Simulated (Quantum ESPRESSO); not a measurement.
TePd in Quantum ESPRESSO: the effect of functional

The system is TePd.

```
Pd Te
1.0
     3.63109    0.00000    0.00000
     0.00000    3.63109    0.00000
     0.00000    0.00000    3.63109
Pd Te
1 1
Direct
  0.00000 0.00000 0.00000
  0.50000 0.50000 0.50000
```

Measurements of this composition are mostly on another form, of space group No. 194.

Alike in all runs:

| Quantity | Value |
| --- | --- |
| Program | Quantum ESPRESSO 7.5 |
| Task | single point |
| Potentials or basis | unnamed-code NC SR PBE |
| Cutoff | 1116 eV |
| Density cutoff | 4463 eV |
| k mesh | 5 × 5 × 5 |
| Occupations | gaussian, width 0.05 eV |
| Spin | collinear spin, ferromagnetic start |
| Starting moments | [2.0, 0.0] μB |
| Hubbard terms | Pd d U = 4 eV |

```csv
functional,pressure (GPa),moment (μB)
LDA,-16.1,0.00
PBEsol,?,?
revPBE,-8.5,0.02
RPBE,-8.0,0.02
PW91,-10.0,0.00
```

Problem. What does the run with functional PBEsol give?

Solution. Pressure -14.2 GPa; moment 0.01 μB.

Caveats: the potentials were made for another functional, which shifts forces and pressure; the U is typed as a test and isn't derived for this compound.

Runs at the PBE level aren't shown here.

Wall times with 2 atoms in the input: RPBE+U single point, 21 s; revPBE+U single point, 21 s; LDA+U single point, 26 s; PBEsol+U single point, 30 s; PW91+U single point, 30 s. They ran on 2 MPI ranks of Intel Xeon at 2.7 GHz. Each time covers all that its run computed. The hosts were shared, so the times are rough.
